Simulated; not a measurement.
ScGa3O6 on the sites of β-Ga2O3 (relaxed group Cm), relaxed with r2SCAN. The symmetry is Cm (No. 8, monoclinic); conventional cell a = 11.168 Å, b = 3.054 Å, c = 6.455 Å, β = 106.0°, 10.58 Å³ an atom. Around Ga lie 6 O at 1.83–2.28 Å; around Ga lie 6 O at 1.90–2.06 Å; around Ga lie 4 O at 1.86–1.96 Å; around Sc lie 6 O at 1.99–2.33 Å; around O lie 1 Ga at 1.83 Å and 2 Sc at 1.99 Å; around O lie 3 Ga at 1.86–1.90 Å; around O lie 4 Ga at 1.96–2.06 Å; around O lie 3 Ga at 1.97–2.00 Å and 1 Sc at 2.06 Å (further sites aren't listed).

```
Ga Sc O
1.0
     5.57814   -1.52698   -0.25561
     5.57814    1.52698   -0.25561
    -1.48892    0.00000    6.28102
Ga Sc O
3 1 6
Cartesian
  6.7593 0.0000 1.8599
  2.8655 0.0000 4.0586
  0.1302 0.0000 5.1129
  9.4242 0.0000 0.6322
  5.1006 0.0000 1.0865
  4.6720 0.0000 4.6476
  0.9384 0.0000 3.3228
  8.6141 0.0000 2.5229
  7.7382 0.0000 4.9081
  2.0942 0.0000 0.6976
```

The questions ask for values computed with a plane-wave code on this geometry. Non-magnetic throughout. Whether this structure exists isn't addressed.

**Question.** What gap does PBE give, and where are the band edges?

**Answer.** With PBE the valence top lies at Γ–M₂ (0.70 of the way from Γ) and the conduction bottom at Γ, 2.92 eV higher; the smallest vertical gap, at Γ, is 2.93 eV. Least and direct gap differ so little that the kind isn't settled.

**Question.** Estimate the gap with PBE+SOC on 8×8×4.

**Answer.** PBE+SOC gives an indirect gap of 2.92 eV, from k = (0.354, 0.354, -0.365) to Γ; the least direct gap is 2.93 eV at Γ. Least and direct gap differ so little that the kind isn't settled. The gap differs by 0.00 eV from PBE's.

**Question.** What does r2SCAN give for the gap (8×8×4 mesh)?

**Answer.** r2SCAN gives an indirect gap of 3.57 eV, from k = (0.354, 0.354, -0.365) to Γ; the least direct gap is 3.58 eV at Γ. Least and direct gap differ so little that the kind isn't settled. The gap differs by +0.65 eV from PBE's.

**Question.** How strongly does the crystal screen a field with clamped ions (r2SCAN)?

**Answer.** ε∞: a tensor with principal values 4.01, 4.08, 4.18. Born charges, averaged over directions: Ga +3.19 to +3.35, Sc +3.68, O -2.40 to -2.08 e. The program notes that the ground state's band table doesn't vouch for all the bands that the response reads.

Only the levels marked +SOC include spin-orbit coupling.

Where an edge lies off the special points, it is a point of the mesh or the k point where a search put PBE's edge or least direct gap, reused for the other functionals, whose own edges may lie a little apart; PBE's own value is read along its path and can be a few hundredths of an eV high.

Coordinates of k points refer to the reciprocal vectors of the primitive cell of the runs.

Set aside, since their points miss a band edge that the other levels read or their mesh is too coarse: HSE06, PBE0.

Time and hardware: 6 timed runs behind this (inputs of 10 atoms) needed 17 s to 7.3 min of wall time each (median 2 min), on 2 threads of AMD EPYC 7R13 (Zen 3), plus one NVIDIA H100 GPU for 2 of the runs. Among them: PBE band structure, 23 s on 2 threads; r2SCAN single point, 34 s on 2 threads; r2SCAN relaxation, 4 min on 2 threads; PBE relaxation, 7.3 min on 2 threads. Launch command of the longest: `dft run input.yaml --threads 2 --pin off --max-ram 29491MiB --backend cpu --events-out ev --progress --plain --runs-dir out`. The times give a sense of scale, and aren't a controlled comparison. The hosts were shared, and the program was a development build.
